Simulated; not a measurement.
# TaAl3: zone-centre modes

Level of theory: DFT PBE, scalar-relativistic, plane waves, PAW. Plane waves to 420 eV; Γ-centred k mesh 14×14×14; Gaussian smearing of 0.10 eV. No spin polarisation. Phonons by linear response, acoustic sum rule imposed.

Equilibrium structure at this level:
```yaml
crystal:
  lattice:
    - [-1.92926, 1.92926, 4.28381]
    - [1.92926, -1.92926, 4.28381]
    - [1.92926, 1.92926, -4.28381]
  atoms:
    - { symbol: Ta, position: [0.00000, 0.00000, 0.00000] }
    - { symbol: Al, position: [0.50000, 0.50000, 0.00000] }
    - { symbol: Al, position: [0.25000, 0.75000, 0.50000] }
    - { symbol: Al, position: [0.75000, 0.25000, 0.50000] }
```

The cell has the TiAl3 (D0_22) type, in a space group that the part of the Crystallography Open Database at hand lists for this formula; it was reached from a generator's guess. In a metal, frequencies depend on the k mesh and the smearing, soft modes most. Spin–orbit coupling is left out, which matters for heavy elements.

Problem. Is this structure stable against zone-centre distortions?

Solution. Yes, at Γ: no optical mode is imaginary. Strains and other wave vectors aren't tested by this run.

Problem. List the optical modes at Γ (i marks imaginary ones).

Solution.
```csv
frequency (THz),degeneracy
4.70,1
6.03,2
8.34,1
9.06,1
9.78,2
10.47,2
```

The PBE phonon run behind this took 98 s of wall time on 3 threads of Arm Neoverse V1, with a peak memory of 1.5 GiB. Launch command: `dft run input.yaml --threads 3 --pin off --max-ram 7680MiB --backend cpu --events-out ev --progress --plain --runs-dir out`. The host was shared, so the time is rough. The program was a development build.
